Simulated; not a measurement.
An input:

```yaml
crystal:
  lattice:
    - [0.0, 1.7604696462, 1.7604696462]
    - [1.7604696462, 0.0, 1.7604696462]
    - [1.7604696462, 1.7604696462, 0.0]
  atoms:
    - { symbol: Mn, position: [0.0, 0.0, 0.0] }
hamiltonian:
  xc: revpbe
  pseudopotentials:
    kind: paw
    paw:
      Mn: "pseudopotentials/Mn.paw"
basis:
  ecutwfc: 420
  fft_grid_basis: typed
kpoints:
  mp_grid: { grid: [25, 25, 25], shift: [0, 0, 0] }
magnetization:
  spin_polarized: false
scf:
  occupations: { method: fermi_dirac, width: 0.1 }
output:
  write_density: true
  write_potential: true
  elf: true
  volumetric_format: npy
```

Terminal output

```
Engine: dft, aarch64-unknown-linux-gnu
Pseudopotentials: kind: paw
Pseudopotential: Mn, paw, valence charge 15, recommended cutoff 420 eV (normal) 
Functional definition: revPBE
  parameter kappa = 1.245
  parameter beta = 0.06672455060314922
  exchange = pbe_x(kappa = kappa, mu = beta*pi^2/3)
  correlation = pbe_c(beta = beta)
Crystal: 1 atoms, lattice volume = 10.912 Å³
Basis set: ecut = 420 eV, 181 PW (Γ)
Bands: 12, of which v1, the nominal top of the filled ones, is band 8 counted from 1 (7 counted from 0)
Symmetry: 48 space group operations
Space group: Fm-3m (ITA 225), of the structure as read, at distance tolerance 2.2e-5 Å
k-points: 455 of 15625
Non-local potential: Mn, projectors of the file, l = 0: 3, l = 1: 2, l = 2: 3, l = 3: 1
PAW form: soft (Blöchl's): semilocal exchange-correlation on the pseudo side does not see the compensation charge
PAW frozen core: Mn, regenerated for the run's functional, and the local potential with it (the file was generated under x = pbe(κ = 0.804, μ = 0.2195149727645171), c = pbe(β = 0.06672455060314922))
PAW one-centre angular grid: Mn, 590 points (default); XC on 64 Gauss nodes
Initial density: superposition of atomic densities (neutral atoms: chi_scale 0, normalization atom), corrected by the library's trained network
Initial wavefunctions: pseudopotential atomic-orbital guess
Functional: x = revpbe(κ = 1.245, μ = 0.2195149727645171), c = pbe(β = 0.06672455060314922)
SCF iter   1: F=—  HF=-3902.056721 eV  |F-HF|=—  |Δ(HF+E_count)|=         —  Δρ=7.81e-3  dr2=1.57e-3  ethr=1.77e-3  ⟨swp⟩=4.2  Hψ=26230  notcnv=0
SCF iter   2: F=—  HF=-3902.056783 eV  |F-HF|=—  |Δ(HF+E_count)|=   6.14e-5  Δρ=3.75e-3  dr2=2.64e-4  ethr=1.05e-5  ⟨swp⟩=1.1  Hψ=9200  notcnv=0
SCF iter   3: F=—  HF=-3902.056868 eV  |F-HF|=—  |Δ(HF+E_count)|=   8.51e-5  Δρ=4.98e-4  dr2=1.31e-5  ethr=1.76e-6  ⟨swp⟩=1.0  Hψ=5460  notcnv=0
SCF iter   4: F=—  HF=-3902.056861 eV  |F-HF|=—  |Δ(HF+E_count)|=   6.88e-6  Δρ=1.81e-5  dr2=1.31e-8  ethr=8.72e-8  ⟨swp⟩=2.6  Hψ=8315  notcnv=0
iter 5 did not close the SCF: its close was put off for the readings that it lacked (scf_convergence_deferred on its scf_iter line)
SCF iter   5: F=-3902.056861 eV  HF=-3902.056861 eV  |F-HF|=2.39e-10  |Δ(HF+E_count)|=   5.59e-9  Δρ=2.59e-6  dr2=2.19e-10  ethr=8.77e-11  ⟨swp⟩=2.4  Hψ=9015  notcnv=0
SCF iter   6: F=-3902.056861 eV  HF=-3902.056861 eV  |F-HF|=4.55e-13  |Δ(HF+E_count)|=  2.63e-10  Δρ=1.29e-7  dr2=6.16e-13  ethr=1.46e-12  ⟨swp⟩=1.2  Hψ=14948  notcnv=0
SCF 1 converged in 6 iterations: F = -3902.056861 eV  dr2 = 6.16e-13
SCF converged after 6 iterations
Free energy (F): -3902.056861 eV
Harris-Foulkes:  -3902.056861 eV  (|F-HF|=4.55e-13)
Internal energy: -3902.006649 eV  (E = F + TS)
E sigma→0 (E₀):  -3902.031755 eV
Entropy (-TS):   -0.050212 eV (-50.212 meV/atom)
Fermi energy:    20.049927 eV
--- Per-component energies (eV) ---
  E_band       = -161.845213
  E_kinetic    = 307.837417
  E_local      = -1576.754968  (includes V_loc(G=0)·N_el)
  E_nonlocal   = 235.672385
  E_hartree    = 655.882775
  E_xc         = -115.709926
  E_vxc        = -148.159604  (∫ρ·V_xc dr)
  E_paw        = -1299.435071  (= ΣΔE_a)
  E_vpaw       = -292.206018  (= ΣTr[D̂ρ^β])
  E_aug_tail   = -0.000009  (compensation charges beyond the density's cutoff)
  E_ewald      = -2109.463720
  E_core_change = -0.035532  (= ΣΔE_core)
  E_smearing   = -0.050212  (= −TS)
  E_closure    = -0.000000  (closes the sum)
  Σ components = -3902.056861   (vs F -3902.056861, Δ=0.00e0)
--- Band table (eV; the first three rows and the last of 455) ---
  k-point 0: bands = ["-59.3584", "-27.6168", "-27.6168", "-27.6168", "11.7411", "18.9258", "18.9258", "18.9258", "20.5954", "20.5954", "41.2540", "46.8918"]
  k-point 1: bands = ["-59.3562", "-27.6285", "-27.6183", "-27.6183", "11.8084", "18.8968", "18.9473", "18.9473", "20.5839", "20.5839", "41.2490", "46.1413"]
  k-point 2: bands = ["-59.3495", "-27.6629", "-27.6227", "-27.6227", "12.0078", "18.8141", "19.0073", "19.0073", "20.5541", "20.5541", "41.1717", "44.7050"]
  k-point 454: bands = ["-59.1652", "-28.1021", "-28.0725", "-27.8812", "16.5963", "17.7483", "17.9987", "20.4043", "22.0228", "29.2170", "30.0650", "32.0720"]
```

Command:

```sh
dft run input.yaml --threads 2 --pin off --max-ram 5120MiB --backend cpu --events-out ev --progress --plain --runs-dir out
```

On 2 threads of Arm Neoverse V2 (shared host) this took about 1.8 s of wall time and 3.5 s of CPU time.
